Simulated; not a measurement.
All numbers below come from an electronic-structure code, DFT PBE, scalar-relativistic, plane waves, PAW. All cells share a 420 eV cutoff and Γ-centred k meshes spaced at most about 0.3 Å⁻¹ (about 0.25 or finer for metals, 2π included). No spin polarisation.

Temperature and zero-point effects are left out.

Question: Order these relaxed structures of Li₂Y₂Sn by energy, lowest first, with the energy over the lowest of them.
A.

```cif
data_structure
_symmetry_space_group_name_H-M 'P4/mmm'
_symmetry_Int_Tables_number 123
_cell_length_a 3.5964
_cell_length_b 3.5964
_cell_length_c 9.7979
_cell_angle_alpha 90.000
_cell_angle_beta 90.000
_cell_angle_gamma 90.000
_cell_volume 126.72
loop_
_atom_site_label
_atom_site_type_symbol
_atom_site_symmetry_multiplicity
_atom_site_Wyckoff_symbol
_atom_site_fract_x
_atom_site_fract_y
_atom_site_fract_z
_atom_site_occupancy
Li1 Li 2 e 0.50000 0.00000 0.50000 1
Y1 Y 2 h 0.50000 0.50000 0.20484 1
Sn1 Sn 1 a 0.00000 0.00000 0.00000 1
```

B.

```cif
data_structure
_symmetry_space_group_name_H-M 'P-6m2'
_symmetry_Int_Tables_number 187
_cell_length_a 4.4528
_cell_length_b 4.4528
_cell_length_c 8.0010
_cell_angle_alpha 90.000
_cell_angle_beta 90.000
_cell_angle_gamma 120.000
_cell_volume 137.39
loop_
_atom_site_label
_atom_site_type_symbol
_atom_site_symmetry_multiplicity
_atom_site_Wyckoff_symbol
_atom_site_fract_x
_atom_site_fract_y
_atom_site_fract_z
_atom_site_occupancy
Li1 Li 1 f 0.66667 0.33333 0.50000 1
Li2 Li 1 e 0.66667 0.33333 0.00000 1
Y1 Y 2 h 0.33333 0.66667 0.74061 1
Sn1 Sn 1 b 0.00000 0.00000 0.50000 1
```

C.

```cif
data_structure
_symmetry_space_group_name_H-M 'P4/mbm'
_symmetry_Int_Tables_number 127
_cell_length_a 7.0415
_cell_length_b 7.0415
_cell_length_c 4.7241
_cell_angle_alpha 90.000
_cell_angle_beta 90.000
_cell_angle_gamma 90.000
_cell_volume 234.24
loop_
_atom_site_label
_atom_site_type_symbol
_atom_site_symmetry_multiplicity
_atom_site_Wyckoff_symbol
_atom_site_fract_x
_atom_site_fract_y
_atom_site_fract_z
_atom_site_occupancy
Li1 Li 4 g 0.12831 0.62831 0.00000 1
Y1 Y 4 h 0.68384 0.18384 0.50000 1
Sn1 Sn 2 a 0.00000 0.00000 0.00000 1
```

Answer: C (0 meV/atom), A (140 meV/atom), B (167 meV/atom). Forms: C P4/mbm; A P4/mmm; B P-6m2. Counting all near atoms (those within 1.25 times the shortest distance at each site; a plus sign parts nearer from farther groups; a slash parts the counts of unlike sites): C has Li 5, Y 15, Sn 4; A has Li 4, Y 12+1, Sn 8+4; B has Li 6+2/3+6, Y 9+1, Sn 3+6. All come from invented guesses.

For metals, differences of a few meV/atom aren't resolved. Cells relaxed within their symmetry can be saddle points. Some types were kept out of the candidates beforehand, so the set may lack a known form.
